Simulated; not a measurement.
The cell is SiS2, CdI2 type; cell and atoms were relaxed with r2SCAN+rVV10. Space group P-3m1 (No. 164), trigonal; conventional cell a = 3.281 Å, c = 5.893 Å, 18.31 Å³ an atom. Si has 6 S at 2.31 Å; S has 3 Si at 2.31 Å.

3 runs of the program on this cell differ in the functional (and in the settings that go with it). Levels are in eV from each run's valence top; v1 is the last filled band, c1 the first empty one.

Run A, mean stress +1.4 GPa (compression positive):

| point | v4 | v3 | v2 | v1 | c1 | c2 |
| --- | --- | --- | --- | --- | --- | --- |
| Γ | -0.65 | -0.60 | -0.60 | -0.56 | 11.70 | 12.36 |
| M | -4.22 | -4.18 | -1.75 | -0.74 | 8.35 | 12.73 |
| K | -6.39 | -5.93 | -2.09 | -2.09 | 9.87 | 15.78 |
| A | -0.68 | -0.68 | -0.55 | -0.55 | 12.32 | 12.43 |

Run B, mean stress -0.7 GPa (compression positive):

| point | v4 | v3 | v2 | v1 | c1 | c2 |
| --- | --- | --- | --- | --- | --- | --- |
| Γ | -0.55 | -0.48 | -0.48 | -0.27 | 5.60 | 6.29 |
| M | -3.40 | -3.34 | -1.41 | -0.63 | 2.94 | 6.77 |
| K | -5.29 | -4.82 | -1.66 | -1.66 | 4.36 | 9.47 |
| A | -0.51 | -0.51 | -0.50 | -0.50 | 6.10 | 6.34 |

Run C, mean stress -0.1 GPa (compression positive):

| point | v4 | v3 | v2 | v1 | c1 | c2 |
| --- | --- | --- | --- | --- | --- | --- |
| Γ | -0.56 | -0.44 | -0.44 | -0.20 | 5.04 | 5.70 |
| M | -3.32 | -3.18 | -1.33 | -0.62 | 2.29 | 6.12 |
| K | -5.10 | -4.67 | -1.57 | -1.57 | 3.66 | 8.72 |
| A | -0.51 | -0.51 | -0.47 | -0.47 | 5.50 | 5.75 |

**Question.** Match the runs to r2SCANh, PBE0, Hartree-Fock.

**Answer.** A is Hartree-Fock, B is PBE0, C is r2SCANh. In order of the gap: r2SCANh 2.28, PBE0 2.93, Hartree-Fock 8.35 eV.

Values at 0 K without nuclear motion; spin polarisation is off, and the phase may be a hypothetical one.

The stress of a hybrid is loosely converged in these runs.

The meshes of the hybrids are coarse, so their gaps aren't converged to the digits shown.

Run times: 6 timed runs behind this (inputs of 3 atoms) needed 2.2 to 58 s of wall time each (median 39 s), on 2 threads of Arm Neoverse V1. Among them: PBE band structure, 2.2 s; r2SCAN+rVV10 relaxation, 32 s; PBE0 single point, 46 s; r2SCANh single point, 58 s. Launch command: `dft run input.yaml --threads 2 --pin off --max-ram 2211MiB --backend cpu --events-out ev --progress --plain --runs-dir out`. This isn't a like-for-like benchmark. The hosts were shared, and the program was a development build.
